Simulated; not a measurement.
The calculation used DFT PBE, scalar-relativistic, plane waves, PAW. Cutoff 420 eV, Γ-centred meshes of about 0.25 Å⁻¹ or finer for metals and 0.3 Å⁻¹ for insulators (2π included), Gaussian smearing. These runs have no spin polarisation.

These are static total energies at zero pressure.

Two relaxed structures of CuGe₃Sb₂I:

A.

```cif
data_structure
_symmetry_space_group_name_H-M 'Pmm2'
_symmetry_Int_Tables_number 25
_cell_length_a 4.1005
_cell_length_b 10.0136
_cell_length_c 4.4148
_cell_angle_alpha 90.000
_cell_angle_beta 90.000
_cell_angle_gamma 90.000
_cell_volume 181.27
loop_
_atom_site_label
_atom_site_type_symbol
_atom_site_symmetry_multiplicity
_atom_site_Wyckoff_symbol
_atom_site_fract_x
_atom_site_fract_y
_atom_site_fract_z
_atom_site_occupancy
Cu1 Cu 1 d 0.50000 0.50000 0.41587 1
Ge1 Ge 2 h 0.50000 0.63540 0.93508 1
Ge2 Ge 1 a 0.00000 0.00000 0.61853 1
Sb1 Sb 2 g 0.00000 0.70112 0.55462 1
I1 I 1 c 0.50000 0.00000 0.12291 1
```

B.

```cif
data_structure
_symmetry_space_group_name_H-M 'P4/mmm'
_symmetry_Int_Tables_number 123
_cell_length_a 3.8383
_cell_length_b 3.8383
_cell_length_c 12.4777
_cell_angle_alpha 90.000
_cell_angle_beta 90.000
_cell_angle_gamma 90.000
_cell_volume 183.83
loop_
_atom_site_label
_atom_site_type_symbol
_atom_site_symmetry_multiplicity
_atom_site_Wyckoff_symbol
_atom_site_fract_x
_atom_site_fract_y
_atom_site_fract_z
_atom_site_occupancy
Cu1 Cu 1 b 0.00000 0.00000 0.50000 1
Ge1 Ge 2 g 0.00000 0.00000 0.30974 1
Ge2 Ge 1 d 0.50000 0.50000 0.50000 1
Sb1 Sb 2 h 0.50000 0.50000 0.75960 1
I1 I 1 c 0.50000 0.50000 0.00000 1
```

Question: Which would you expect to be lower, and how large is the difference?

Answer: A is lower, by 35 meV/atom. A has space group Pmm2 (No. 25), 25.9 Å³/atom and no gap on its mesh; B has space group P4/mmm (No. 123), 26.3 Å³/atom and no gap. The shortest distance is 2.52 Å (Cu–Ge) in A and 2.37 Å (Cu–Ge) in B. Even the lower one lies +0.16 eV/atom against the reference forms of the elements (uncorrected), so neither is stable at this level. In A, around Cu lie 4 Ge at 2.52–2.66 Å and 4 Sb at 2.94 Å; around Ge on a site of symmetry m lie 2 Cu at 2.52–2.66 Å, 1 Ge at 2.71 Å and 2 Sb at 2.73 Å; around Sb lie 2 Ge at 2.73 Å, 2 Cu at 2.94 Å and 1 Ge at 3.01 Å; around I lie 4 Ge at 3.00–3.03 Å; 1 more site not described. In B, Cu is surrounded by 2 Ge at 2.37 Å and 4 Ge at 2.71 Å; around Ge on a site of symmetry 4mm lie 1 Cu at 2.37 Å and 4 Sb at 2.85 Å; Sb is surrounded by 4 Ge at 2.85 Å, 1 I at 3.00 Å and 1 Ge at 3.24 Å; I has 2 Sb at 3.00 Å; 1 more site not described. Both come from trial cells of a structure search.

These runs have no spin–orbit coupling, which can matter for I and Sb. No Hubbard U is applied to the 3d shell of Cu. Trial moments fell under 0.15 μB along the way in Pmm2 and P4/mmm; another start might hold them. Cells relaxed within their symmetry can be saddle points.

Time and hardware: 4 of the runs behind this (PBE cell relaxation; inputs of 7 atoms) needed 2.5 to 7.6 min of wall time each, on 1 to 4 threads of Intel Xeon Platinum 8259CL (Skylake/Cascade Lake). Launch command of the longest: `dft run input.yaml --threads 1 --pin off --max-ram 2560MiB --backend cpu --events-out ev --progress --plain --runs-dir out`. The hosts were shared with other jobs. The program was a development build.
